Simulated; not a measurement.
An input:

```yaml
crystal:
  lattice:
    - [0.0, 2.4473900657, 2.4473900657]
    - [2.4473900657, 0.0, 2.4473900657]
    - [2.4473900657, 2.4473900657, 0.0]
  atoms:
    - { symbol: Mn, position: [0.125, 0.125, 0.125], spin: 3.0 }
    - { symbol: Mn, position: [0.875, 0.875, 0.875], spin: 3.0 }
hamiltonian:
  xc: r2scan
  pseudopotentials:
    kind: paw
    paw:
      Mn: "pseudopotentials/Mn.paw"
basis:
  ecutwfc: 500
  fft_grid_basis: typed
kpoints:
  mp_grid: { grid: [18, 18, 18], shift: [0, 0, 0] }
magnetization:
  spin_polarized: true
scf:
  occupations: { method: fermi_dirac, width: 0.05 }
```

and its output:

```
Engine: dft, x86_64-unknown-linux-gnu
Pseudopotentials: kind: paw
Pseudopotential: Mn, paw, valence charge 15, recommended cutoff 500 eV (meta_gga) 
Functional definition: r2SCAN
  parameter k0 = 0.174
  parameter k1 = 0.065
  parameter a1 = 4.9479
  exchange = r2scan_x(k0 = k0, k1 = k1, a1 = a1)
  correlation = r2scan_c
Crystal: 2 atoms, lattice volume = 29.318 Å³
Basis set: ecut = 500 eV, 725 PW (Γ), exchange–correlation on 108×108×108 points (64 copies of the dense FFT grid, shifted against one another)
Bands: 22, of which v1, the nominal top of the filled ones, is band 15 counted from 1 (14 counted from 0)
Symmetry: 48 space group operations
Space group: Fd-3m (ITA 227), of the structure as read, at distance tolerance 3.1e-5 Å
Magnetic group: BNS 227.128 (UNI 1630), of the structure as read, at distance tolerance 3.1e-5 Å
k-points: 195 of 5832
Non-local potential: Mn, projectors of the file, l = 0: 3, l = 1: 2, l = 2: 3, l = 3: 1
PAW form: soft (Blöchl's): semilocal exchange-correlation on the pseudo side does not see the compensation charge
PAW frozen core: Mn, regenerated for the run's functional (the file was generated under x = pbe(κ = 0.804, μ = 0.2195149727645171), c = pbe(β = 0.06672455060314922))
PAW one-centre angular grid: Mn, 590 points (default); XC on 160 Gauss nodes
Initial density: superposition of atomic densities (chi_scale 0.1, normalization cell)
Starting moments: Σ|m| = 6 μB on 2 of 2 sites
Initial wavefunctions: pseudopotential atomic-orbital guess
Functional: x = r2scan, c = r2scan; τ floored in thin density (d = 2e-4 eV/Å³)
iter 1 solved again at ethr=1.00e-3 eV; its pass at ethr=3.10e-3 eV (dr2=3.00e-1 eV) is discarded
SCF iter   1: F=—  HF=-7799.340798 eV  |F-HF|=—  |Δ(HF+E_count)|=         —  Δρ=5.43e-2 (↑5.43e-2 ↓1.86e-2)  dr2=3.86e-1  dr2_τ=1.80e-2  dr2_m=2.92e-1  M=5.116 μB ∫|m|=5.177 μB  β_m=1.00  ethr=1.00e-3  ⟨swp⟩=2.8  Hψ=49416  notcnv=0
Mixer restart at iter 1: flushing history
spin=Collinear: Kerker preconditioning applied to the charge; magnetization (m = ρ↑ − ρ↓) channel mixes plain (no charge-response kernel on spin).
SCF iter   2: F=—  HF=-7799.631862 eV  |F-HF|=—  |Δ(HF+E_count)|=   2.91e-1  Δρ=1.02e-2 (↑1.02e-2 ↓9.31e-3)  dr2=8.14e-2  dr2_τ=1.66e-3  dr2_m=3.08e-3  M=4.951 μB ∫|m|=5.062 μB  β_m=1.00  ethr=1.00e-3  ⟨swp⟩=3.5  Hψ=18867  notcnv=0  defer=326  κ⁻¹=1.0e0(r=1)
...
spin=Collinear: Kerker preconditioning applied to the charge; magnetization (m = ρ↑ − ρ↓) channel mixes plain (no charge-response kernel on spin).
SCF iter   2: F=-7804.849728 eV  HF=-7804.849728 eV  |F-HF|=4.73e-10  |Δ(HF+E_count)|=   2.81e-9  Δρ=1.64e-6 (↑1.64e-6 ↓1.59e-6)  dr2=1.11e-9  dr2_τ=5.77e-11  dr2_m=1.80e-10  M=-0.000 μB ∫|m|=5.123 μB  ethr=3.36e-11  ⟨swp⟩=3.3  Hψ=19732  notcnv=0
SCF 3 converged in 2 iterations: F = -7804.849728 eV  dr2 = 1.11e-9
WARN: the starting moments were not kept: 1 of 2 ended reversed and 1 kept their direction, counting a site from 0.1 of the cell's largest site moment. The largest reversed, site 0 (counted from 0, in the order of the report's site_moments_mub), started with +3.0 μB and closes at -2.3e0 μB in its sphere. The net magnetisation is 6.2e-8 μB in size, at most 0.1 of the 6 μB that the starting moments add up to as vectors. The SCF closed on another magnetic arrangement than the starting moments describe; that does not show which of the two is lower. This SCF took its magnetisation from a saved state (the deck's checkpoint.read, a session's seed or a resume), or from the single point or search that the run made first, and not from the starting moments. Where the run's atoms have moved since that state, how it is taken is a key of its own (checkpoint.density_extrapolation: follow_atoms, where typed, takes the whole of its magnetisation to them with its atoms, but for some exceptions; the density_extrapolation keyword of a session's seed is the same key). To be rid of a resumed run's state, run its deck in a fresh run directory. To be rid of the state of a single point that the run made first, give starting moments in the input or, where a deck that gives them still makes one, type scf.lower_state_search: off. To try another start, run it without that state.
SCF converged after 2 iterations
Magnetization: -0.0000 μB (15.0000 up, 15.0000 down)
Absolute magnetization: 5.1234 μB (∫|ρ↑−ρ↓|, with the PAW one-centre terms)
Spin contamination: 1.8254 ħ² per cell (⟨S²⟩ above its minimum at these occupations)
Per-site moments (μB) at R_I (Å): [(-2.263805636280266, 0.8742945625696696), (2.263805656020792, 0.8742945625696696)]
Free energy (F): -7804.849728 eV
Harris-Foulkes:  -7804.849728 eV  (|F-HF|=4.73e-10)
Internal energy: -7804.846891 eV  (E = F + TS)
E sigma→0 (E₀):  -7804.848309 eV
Entropy (-TS):   -0.002837 eV (-1.419 meV/atom)
Fermi energy:    14.498573 eV
--- Per-component energies (eV) ---
  E_band       = -539.966806
  E_kinetic    = 617.963865
  E_local      = -4295.718788  (includes V_loc(G=0)·N_el)
  E_nonlocal   = 490.878306
  E_hartree    = 1791.803711
  E_xc         = -220.744147
  E_vxc        = -326.118049  (∫ρ·V_xc dr)
  E_paw        = -2622.870293  (= ΣΔE_a)
  E_vpaw       = -633.577170  (= ΣTr[D̂ρ^β])
  E_aug_tail   = -0.000009  (compensation charges beyond the density's cutoff)
  E_vtau       = 23.000013  (kinetic-family band-sum trace: ∫τ·v_τ [+ j·A + Jᵃ·Aᵃ] dr)
  E_ewald      = -3565.593449
  E_core_change = -0.566086  (= ΣΔE_core)
  E_smearing   = -0.002837  (= −TS)
  E_closure    = 0.000000  (closes the sum)
  Σ components = -7804.849728   (vs F -7804.849728, Δ=0.00e0)
--- Band table (eV; the first three rows and the last of 390) ---
  k-point 0 ↑: bands = ["-69.7668", "-66.2963", "-37.3163", "-37.3163", "-37.3163", "-33.8157", "-33.8157", "-33.8157", "6.9327", "10.8942", "10.8942", "11.1405", "11.1405", "11.1405", "14.6122", "14.6122", "14.6122", "16.7919", "16.7919", "28.9313", "28.9313", "28.9313"]
  k-point 1 ↑: bands = ["-69.7663", "-66.2969", "-37.3171", "-37.3171", "-37.3164", "-33.8161", "-33.8149", "-33.8149", "7.0007", "10.8486", "10.8486", "11.1402", "11.1971", "11.1971", "14.5657", "14.6194", "14.6194", "16.7852", "16.7852", "27.4767", "28.4654", "28.4654"]
  k-point 2 ↑: bands = ["-69.7647", "-66.2986", "-37.3193", "-37.3193", "-37.3167", "-33.8174", "-33.8126", "-33.8126", "7.2023", "10.7741", "10.7741", "11.1416", "11.3012", "11.3012", "14.4299", "14.6434", "14.6434", "16.7655", "16.7655", "25.7593", "27.8839", "27.8839"]
  k-point 194 ↓: bands = ["-69.7429", "-66.3225", "-37.3784", "-37.3730", "-37.2680", "-33.8718", "-33.7655", "-33.7589", "9.9250", "10.0241", "11.3235", "11.6142", "11.7750", "13.1773", "13.5735", "14.6971", "16.3634", "16.8210", "17.7138", "18.1785", "18.2658", "18.7386"]
```

Command:

```sh
dft run input.yaml --threads 1 --pin off --max-ram 3584MiB --backend cpu --events-out ev --progress --plain --runs-dir out
```

On 1 thread of Intel(R) Xeon(R) Platinum 8259CL CPU @ 2.50GHz (Skylake/Cascade Lake) (shared host) this took about 390 s of wall time and 380 s of CPU time.
